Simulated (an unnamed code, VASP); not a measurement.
**Cr: VASP beside the unnamed code**

```
Cr
1.0
     0.00000    2.62260    2.62260
     2.62260    0.00000    2.62260
     2.62260    2.62260    0.00000
Cr
2
Direct
  0.12500 0.12500 0.12500
  0.87500 0.87500 0.87500
```

Alike in both runs: task single point; functional BLYP; k mesh 12 × 12 × 12; occupations fermi-dirac, width 0.1 eV; no spin polarisation.

|  | VASP | unnamed code |
| --- | --- | --- |
| version | VASP 6.6.1 | unnamed code |
| potentials or method | VASP PAW PBE potentials, release 64 (Cr_pv) | plane waves (420 eV) with PAW, scalar-relativistic |
| plane-wave cutoff (eV) | 520 | 420 |
| valence electrons in the cell | 24 | 28 |

The unnamed code gave:

* pressure (GPa): -3.3

Question: Which values does VASP return?

Answer: Pressure (GPa): -3.2.

With one functional, cell and mesh, what is left measures potentials, basis and numerics. The two sets of potentials don't hold the same shells in valence.

Caveats: the PAW data sets were made with another functional, which shifts forces and pressure a little (VASP); the run has no spin polarisation. Spin polarisation is off, so any magnetic state and its effect on volume and gap are missing.

Run times:

|  | VASP | unnamed code |
| --- | --- | --- |
| wall time | not given | 0.95 s |
| run on | 1 core | 2 threads |
| processor | Intel Xeon 6975P-C (Granite Rapids) | Intel Xeon 6975P-C (Granite Rapids) |
| launch command | `mpirun -np 1 vasp_std > vasp.out` | `dft run input.yaml --threads 2 --pin off --max-ram 5120MiB --backend cpu --events-out ev --progress --plain --runs-dir out` |

Each run was timed once on a host shared with other jobs, which can slow it. A run may also have computed things that aren't shown. The unnamed code was a development build. These times show the scale of the cost.
